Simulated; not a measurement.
All numbers below come from DFT PBE, scalar-relativistic, plane waves, PAW. All cells share a 420 eV cutoff and Γ-centred k meshes spaced about 0.3 Å⁻¹ or finer (0.25 for metals, 2π included). No spin polarisation.

All energies are static (0 K, no zero-point motion).

Two forms of Cd₂TeSe₅ were relaxed alike.

A.

```xyz
8
Lattice="4.1568 -2.8475 0.0000 4.1568 2.8475 0.0000 -0.6584 0.0000 8.3579" Properties=species:S:1:pos:R:3 pbc="T T T"
Cd    1.7040    0.0000    6.2368
Cd    5.9513    0.0000    2.1211
Te    0.0000    0.0000    0.0000
Se   -0.3292    0.0000    4.1789
Se    4.1568    0.0000    0.0000
Se    3.8276    0.0000    4.1789
Se    1.7062    0.0000    2.3720
Se    5.9490    0.0000    5.9859
```

B.

```xyz
8
Lattice="4.8478 -5.1429 0.0000 4.8478 5.1429 0.0000 0.0000 0.0000 4.6539" Properties=species:S:1:pos:R:3 pbc="T T T"
Cd    2.4239   -2.5715    0.1763
Cd    2.4239    2.5715    0.1763
Te    0.0000    0.0000    0.7677
Se    4.8478    0.0000    2.5033
Se    4.8478   -2.2589    1.4912
Se    4.8478    2.2589    1.4912
Se    2.0879    0.0000    3.8174
Se    7.6078    0.0000    3.8174
```

Problem. Which would you expect to be lower, and how large is the difference?

Solution. B is lower, by 17 meV/atom. A has space group C2/m (No. 12), 24.7 Å³/atom and no gap on its mesh; B has space group Cmm2 (No. 35), 29.0 Å³/atom and no gap. Counting Se atoms around Cd and Te (those within 1.25 times the shortest such distance or 1.15 times the sum of covalent radii; a plus sign parts nearer from farther groups), A has Cd 5, Te 4 and B has Cd 4, Te 2+2. B holds Se–Se units of three or more atoms (shortest 2.48 Å); in A the shortest Se–Se distance is 2.72 Å, near bonding range too. In A, around Cd lie 5 Se at 2.78–2.96 Å and 1 Te at 3.17 Å; around Te lie 4 Se at 2.85–2.92 Å and 2 Cd at 3.17 Å; Se on a site of symmetry 2/m is surrounded by 4 Se at 2.72–2.85 Å and 2 Cd at 2.89 Å; 3 more sites not described. In B, Cd has 4 Se at 2.78 Å; Te is surrounded by 2 Se at 2.63 Å and 2 Se at 2.97 Å; Se on a site of symmetry mm2 is surrounded by 2 Se at 2.48 Å and 2 Se at 3.06 Å; 2 more sites not described. Both come from trial cells of a structure search, whose lowest cell (I4/m, 25.8 Å³/atom) lies 23 meV/atom below the lower of the two.

The k mesh leaves some 4 meV/atom of noise in the energy of each metallic cell. No dispersion correction is applied, so the spacing and binding between layers, chains or molecules are poorly described (Cmm2), and this can change margins and order among such cells. Spin–orbit coupling, which can matter for Te, is left out. The zero gap of Cmm2 may come from the functional, which often closes small gaps, or the cell may be a true semimetal. Cells relaxed within their symmetry can be saddle points. Some types were kept out of the candidates beforehand, so the set may lack a known form.

Run times: 3 of the runs behind this (PBE cell relaxation; inputs of 8 atoms) took 2.5 to 15 min of wall time each, on one thread of Intel Xeon at 2.7 GHz. Launch command: `dft run input.yaml --threads 1 --pin off --max-ram 2560MiB --backend cpu --events-out ev --progress --plain --runs-dir out`. The hosts were shared with other jobs. The program was a development build.
